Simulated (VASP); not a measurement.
# VASP inputs for BaO (strained rocksalt)

INCAR

```
PREC = Accurate
ISMEAR = 0
NSW = 0
LREAL = .FALSE.
ALGO = Normal
LCHARG = .FALSE.
METAGGA = R2SCAN
LASPH = .TRUE.
NBANDS = 15
IBRION = -1
EDIFF = 1E-7
ISIF = 2
LWAVE = .FALSE.
NELM = 120
SIGMA = 0.01
ENCUT = 520
```

KPOINTS

```
KPOINTS created by Atomic Simulation Environment
0
Gamma
8 8 8
0 0 0
```

KPOINTS_OPT

```
special points
7
Reciprocal
0.0000000000 0.0000000000 0.0000000000 1
0.5000000000 0.0000000000 0.5000000000 1
0.6250000000 0.2500000000 0.6250000000 1
0.3750000000 0.3750000000 0.7500000000 1
0.5000000000 0.5000000000 0.5000000000 1
0.5000000000 0.2500000000 0.7500000000 1
0.0000000000 0.5000000000 0.5000000000 1
```

POSCAR

```
Ba O
 1.0000000000000000
     0.1025076155000000    2.7912920166999999    2.7912920166999999
     2.7912920166999999    0.1025076155000000    2.7912920166999999
     2.7912920166999999    2.7912920166999999    0.1025076155000000
 Ba  O
   1   1
Cartesian
  0.0000000000000000  0.0000000000000000  0.0000000000000000
  2.8425458244500001  2.8425458244500001  2.8425458244500001
```

VASP ran with the recommended PBE PAW datasets (16 valence electrons in the cell).

Q: What does this run give?

A: gap between bands v and c 2.19 eV; least direct gap 2.19 eV; pressure 4.7 GPa.

Band v is the last that the valence electrons fill when counted band by band, and c is the next. Levels in eV from the top of v:

```json
{"point": "Γ", "v−1": "-0.43", "v": "-0.43", "c": "4.21", "c+1": "4.76"}
{"point": "X", "v−1": "-0.21", "v": "0.00", "c": "2.19", "c+1": "6.67"}
{"point": "K", "v−1": "-0.79", "v": "-0.17", "c": "3.57", "c+1": "7.24"}
{"point": "L", "v−1": "-1.49", "v": "-1.49", "c": "5.23", "c+1": "7.48"}
{"point": "W", "v−1": "-0.26", "v": "-0.21", "c": "4.90", "c+1": "5.10"}
```

Time and hardware: the r2SCAN single point behind this (2 atoms in its input) took 2.2 min (wall time) on one MPI rank of Intel Xeon Platinum 8488C. Command: `mpirun -np 1 vasp_std`. The host was shared with other jobs.
